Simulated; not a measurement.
# Two states of TiTe

```
Ti Te
1.0
     0.00000    3.08299    3.08299
     3.08299    0.00000    3.08299
     3.08299    3.08299    0.00000
Ti Te
1 1
Cartesian
  0.0000 0.0000 0.0000
  3.0830 3.0830 3.0830
```

Level: PBE, with U_eff = 6.97 eV on Ti d (all-electron-ortho-atomic projectors); 420 eV; 7×7×7 Γ-centred mesh; fermi-dirac occupations (width 0.1 eV); the program, fixed geometry.

State A: Ti1 up (collinear spin). State B: no moments (no spin polarisation).

Question: Compare the two self-consistent states.

Answer: State A is lower by 822.0 meV an atom at zero smearing.

```
state  free energy (meV/atom)  largest moment in a small sphere (μB)  net moment (μB/cell)  gap on mesh (eV)  pressure (GPa)  largest force (eV/Å)
    A                     0.0                                   1.79                  2.00              1.68             1.3                  0.00
    B                   822.0                                   0.00                  0.00              1.86             0.0                  0.00
```

Origin: a known structure type with other elements, at an estimated volume, so it need not be a known compound. Caveats: no spin-orbit coupling, which can shift this gap by tenths of an eV; the mesh misses a band edge that the path finds; an odd or shifted mesh can miss the band edges, so this level's true gap may be smaller.

Time and hardware: of two timed runs behind this (inputs of 2 atoms), the shorter took 34 s of wall time and the longer 84 s, on one thread (processor not recorded). The program was a development build.
